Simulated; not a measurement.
The cell is an ordered 6-atom cell of Al2InAs3 on the zincblende lattice (P3m1); cell and atoms were relaxed with r2SCAN. The symmetry is P3m1 (No. 156, trigonal); conventional cell a = 4.113 Å, c = 10.091 Å, 24.64 Å³ an atom. Al has 4 As at 2.44–2.50 Å; Al has 4 As at 2.46–2.50 Å; In has 4 As at 2.58–2.64 Å; As has 4 Al at 2.46–2.50 Å; As has 3 Al at 2.50 Å and 1 In at 2.64 Å; As has 1 Al at 2.44 Å and 3 In at 2.58 Å.

```yaml
crystal:
  lattice:
    - [4.11340, 0.00000, 0.00000]
    - [-2.05670, 3.56231, 0.00000]
    - [0.00000, 0.00000, 10.09085]
  atoms:
    - { symbol: Al, position: [0.00000, 0.00000, 0.99348] }
    - { symbol: Al, position: [0.66667, 0.33333, 0.67261] }
    - { symbol: In, position: [0.33333, 0.66667, 0.33518] }
    - { symbol: As, position: [0.66667, 0.33333, 0.91672] }
    - { symbol: As, position: [0.33333, 0.66667, 0.59665] }
    - { symbol: As, position: [0.00000, 0.00000, 0.23537] }
```

The questions ask for values computed with an electronic-structure code on this geometry. No magnetic order and no zero-point or thermal motion; the cell was built from a prototype and may be hypothetical.

Given (12×12×4 mesh): The PBE gap is direct at Γ: 0.84 eV.

Q: What does PBE+SOC give for the gap (12×12×4 mesh)?

A: PBE+SOC gives a direct gap of 0.73 eV at Γ. The gap differs by -0.11 eV from PBE's.

Q: What does r2SCAN give for the gap (12×12×4 mesh)?

A: The r2SCAN gap is direct at Γ: 1.38 eV. The gap differs by +0.54 eV from PBE's.

Q: How does the gap change from PBE to HSE06 (6×6×2)?

A: The HSE06 gap is direct at Γ: 1.64 eV. The gap differs by +0.80 eV from PBE's.

Q: What does PBE0 give for the gap (6×6×2 mesh)?

A: With PBE0 the gap is 2.25 eV and direct, at Γ. The gap differs by +1.41 eV from PBE's.

Only the levels marked +SOC include spin-orbit coupling.

The meshes of the hybrids are coarse, so their gaps aren't converged to the digits shown.

Timing: 7 timed runs behind this (inputs of 6 atoms) needed 4.8 to 64 s of wall time each (median 9.3 s), on 4 threads of AMD EPYC 9B45 (Zen 5). Of these: PBE band structure, 4.8 s; PBE relaxation, 5.7 s; r2SCAN single point, 6.4 s; r2SCAN relaxation, 9.3 s; HSE06 single point, 61 s; PBE0 single point, 64 s. Launch command: `dft run input.yaml --threads 4 --pin off --max-ram 6451MiB --backend cpu --events-out ev --progress --plain --runs-dir out`. The times give a sense of scale, and aren't a controlled comparison. The hosts were shared, and the program was a development build.
